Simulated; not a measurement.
Relaxing GeBr3

Method: DFT PBE, scalar-relativistic, plane waves, PAW. Cutoff 420 eV, Γ-centred k mesh, Gaussian smearing, no spin polarisation in the final step.

GeBr3 was placed on the anti-Li3N structure type (P6/mmm, No. 191), with Ge in place of N, Br in place of Li, at a guessed volume.

```yaml
crystal:
  lattice:
    - [4.96216, 0.00000, 0.00000]
    - [-2.48108, 4.29736, 0.00000]
    - [0.00000, 0.00000, 5.23705]
  atoms:
    - { symbol: Ge, position: [0.00000, 0.00000, 0.00000] }
    - { symbol: Br, position: [0.00000, 0.00000, 0.50000] }
    - { symbol: Br, position: [0.33333, 0.66667, 0.00000] }
    - { symbol: Br, position: [0.66667, 0.33333, 0.00000] }
```

Cell and atoms relax at zero pressure; the relaxation can't lower the symmetry of the start. After a coarse first stage the cell is made exact in the group found at 0.06 Å.

The zero of energy is the elements' standard structures at the same level; no fitted shifts are applied.

What does it relax into?

It keeps P6/mmm (No. 191). The result has the Li3N structure. Conventional cell: a = 5.284 Å, c = 5.259 Å. Ge has 2 Br at 2.63 Å and 6 Br at 3.05 Å; Br on Wyckoff site b (1 atom of the primitive cell) is coordinated by 2 Ge at 2.63 Å; Br on Wyckoff site c (2 atoms of the primitive cell) has 3 Ge at 3.05 Å and 3 Br at 3.05 Å.

```
Ge Br
1.0
     5.28402    0.00000    0.00000
    -2.64201    4.57610    0.00000
     0.00000    0.00000    5.25901
Ge Br
1 3
Direct
  0.00000 0.00000 0.00000
  0.00000 0.00000 0.50000
  0.33333 0.66667 0.00000
  0.66667 0.33333 0.00000
```

What are its volume, energy, density and gap?

The volume per atom is 31.79 Å³, the density is 4.08 g/cm³ and the energy over the elements is -0.16 eV/atom. The gap on the 12×12×10 mesh is 0 eV (a metal).

The final run used a 12×12×10 mesh on its 4-atom cell and 0.10 eV smearing. The k mesh leaves about 4 meV/atom of noise in metals. A structure relaxed within its symmetry needn't be a true minimum. The steps took roughly 80 core-seconds in all.

Cost: 3 runs of about 1.3 core-minutes in all, on Arm Neoverse V2 (shared hosts).